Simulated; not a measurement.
**ZnNi: checking an input**

The cell (4 atoms) is ZnNi as a thin unrelaxed slab with vacuum.

Computed with DFT, PBE, PAW, plane waves, scalar-relativistic.

```yaml
crystal:
  lattice:
    - [3.897445, 0.0, 0.0]
    - [-0.026474, 4.008293, 0.0]
    - [0.0, 0.0, 16.890785]
  atoms:
    - { symbol: Zn, position: [0.372295, 0.836032, 0.123826] }
    - { symbol: Zn, position: [0.85878, 0.383139, 0.293413] }
    - { symbol: Ni, position: [0.873278, 0.895508, 0.037109], spin: 2.0 }
    - { symbol: Ni, position: [0.317208, 0.356246, 0.213493], spin: 2.0 }
magnetization:
  spin_polarized: true
hamiltonian:
  xc: pbe
  pseudopotentials: { kind: paw }
basis:
  ecutwfc: 420
kpoints:
  mp_grid: { grid: [7, 6, 1] }
scf:
  occupations: { method: gaussian, width: 0.1 }
  lower_state_search: "off"
  n_extra_bands: 0
  max_iter: 60
output:
  forces: true
  stress: false
```

Only one magnetic start was run, with no search, so the state need not be the lowest.

Machine: 2 threads of Arm Neoverse N1 (shared host).

**Question.** Does the program run this input?

**Answer.** No, it refuses it: inconsistent input (scf.n_extra_bands): n_bands = 30 cannot host the net starting moment |Σ_I m_I| = 4.0000 μB: with N_el = 60 the majority spin channel must hold (N_el + |M|)/2 = 32.0000 electrons at no more than one per band — at least 32 bands (30 bands cap the reachable moment at 2·n_bands − N_el = 0.0000 μB) [...]

**Question.** What has to change?

**Answer.** The setting at fault is “0 bands beyond the filled ones”: with Gaussian smearing of 0.1 eV and the automatic number of bands the same cell converges in 25 iterations, magnetic with very unequal moments on like atoms, site moments Ni3 0.53, Ni4 -0.03 μB, total 0.47 μB per cell. Changes that cure it: 12 bands beyond the filled ones (24 iterations).
